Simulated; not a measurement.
input.yaml

```yaml
crystal:
  lattice:
    - [3.5538662858, 0.0, 0.0]
    - [-1.7769331429, 3.0777384851, 0.0]
    - [0.0, 0.0, 5.8261006035]
  atoms:
    - { symbol: Pb, position: [0.3333333333, 0.6666666667, 0.25] }
    - { symbol: Pb, position: [0.6666666667, 0.3333333333, 0.75] }
hamiltonian:
  xc: rpbe
  pseudopotentials:
    kind: paw
    paw:
      Pb: "pseudopotentials/Pb.paw"
basis:
  ecutwfc: 420
  fft_grid_basis: typed
kpoints:
  mp_grid: { grid: [11, 11, 6], shift: [0, 0, 0] }
magnetization:
  spin_polarized: false
scf:
  occupations: { method: fermi_dirac, width: 0.1 }
  lower_state_search: "off"
output:
  stress: true
```

Output

```
Engine: dft, x86_64-unknown-linux-gnu
Pseudopotentials: kind: paw
Pseudopotential: Pb, paw, valence charge 14, recommended cutoff 420 eV (normal) 
Functional definition: RPBE
  parameter kappa = 0.804
  parameter beta = 0.06672455060314922
  exchange = rpbe_x(kappa = kappa, mu = beta*pi^2/3)
  correlation = pbe_c(beta = beta)
Crystal: 2 atoms, lattice volume = 63.725 Å³
Basis set: ecut = 420 eV, 1237 PW (Γ)
Bands: 18, of which v1, the nominal top of the filled ones, is band 14 counted from 1 (13 counted from 0)
Symmetry: 24 space group operations
Space group: P63/mmc (ITA 194), of the structure as read, at distance tolerance 4.0e-5 Å
k-points: 64 of 726
Non-local potential: Pb, projectors of the file, l = 0: 2, l = 1: 2, l = 2: 2, l = 3: 2
PAW form: soft (Blöchl's): semilocal exchange-correlation on the pseudo side does not see the compensation charge
PAW frozen core: Pb, regenerated for the run's functional, and the local potential with it (the file was generated under x = pbe(κ = 0.804, μ = 0.2195149727645171), c = pbe(β = 0.06672455060314922))
PAW one-centre angular grid: Pb, 590 points (default); XC on 64 Gauss nodes
Initial density: superposition of atomic densities (neutral atoms: chi_scale 0, normalization atom), corrected by the library's trained network
Initial wavefunctions: pseudopotential atomic-orbital guess
Functional: x = rpbe, c = pbe(β = 0.06672455060314922)
SCF iter   1: F=—  HF=-23843.316379 eV  |F-HF|=—  |Δ(HF+E_count)|=         —  Δρ=2.31e-3  dr2=2.41e-3  ethr=1.77e-3  ⟨swp⟩=6.0  Hψ=5278  notcnv=0
SCF iter   2: F=—  HF=-23843.314336 eV  |F-HF|=—  |Δ(HF+E_count)|=   2.04e-3  Δρ=9.18e-4  dr2=3.85e-4  ethr=8.59e-6  ⟨swp⟩=2.2  Hψ=2510  notcnv=0
SCF iter   3: F=—  HF=-23843.314325 eV  |F-HF|=—  |Δ(HF+E_count)|=   1.13e-5  Δρ=2.63e-4  dr2=4.05e-5  ethr=1.38e-6  ⟨swp⟩=2.8  Hψ=2069  notcnv=0
SCF iter   4: F=—  HF=-23843.314346 eV  |F-HF|=—  |Δ(HF+E_count)|=   2.03e-5  Δρ=9.96e-5  dr2=4.66e-6  ethr=1.44e-7  ⟨swp⟩=2.0  Hψ=2041  notcnv=0
SCF iter   5: F=—  HF=-23843.314345 eV  |F-HF|=—  |Δ(HF+E_count)|=   8.36e-7  Δρ=1.25e-5  dr2=1.24e-7  ethr=1.67e-8  ⟨swp⟩=2.0  Hψ=1965  notcnv=0
SCF iter   6: F=-23843.314345 eV  HF=-23843.314345 eV  |F-HF|=1.22e-9  |Δ(HF+E_count)|=   4.36e-8  Δρ=2.86e-6  dr2=7.29e-9  ethr=3.57e-10  ⟨swp⟩=4.0  Hψ=3640  notcnv=0
SCF 1 converged in 6 iterations: F = -23843.314345 eV  dr2 = 7.29e-9
SCF converged after 6 iterations
Free energy (F): -23843.314345 eV
Harris-Foulkes:  -23843.314345 eV  (|F-HF|=1.22e-9)
Internal energy: -23843.279788 eV  (E = F + TS)
E sigma→0 (E₀):  -23843.297066 eV
Entropy (-TS):   -0.034556 eV (-17.278 meV/atom)
Fermi energy:    10.333618 eV
--- Per-component energies (eV) ---
  E_band       = -90.391841
  E_kinetic    = 576.465403
  E_local      = -2095.797940  (includes V_loc(G=0)·N_el)
  E_nonlocal   = 698.747253
  E_hartree    = 831.588720
  E_xc         = -441.619882
  E_vxc        = -263.563701  (∫ρ·V_xc dr)
  E_paw        = -20841.615663  (= ΣΔE_a)
  E_vpaw       = -669.422418  (= ΣTr[D̂ρ^β])
  E_aug_tail   = 0.000098  (compensation charges beyond the density's cutoff)
  E_ewald      = -2571.203928
  E_core_change = 0.156152  (= ΣΔE_core)
  E_smearing   = -0.034556  (= −TS)
  E_closure    = 0.000000  (closes the sum)
  Σ components = -23843.314345   (vs F -23843.314345, Δ=0.00e0)
--- Stress (GPa, compression-positive) ---
        1.282004       0.000000       0.000000
        0.000000       1.282004       0.000000
        0.000000       0.000000       1.457396
  P = ⅓ Tr σ = 1.3405 GPa (13.405 kbar)
```

The RPBE equation of state behind this (2 atoms in its input) needed 2.4 s (wall time) on 2 threads of Intel Xeon Platinum 8259CL (Skylake/Cascade Lake). The host was shared, and the program was a development build.
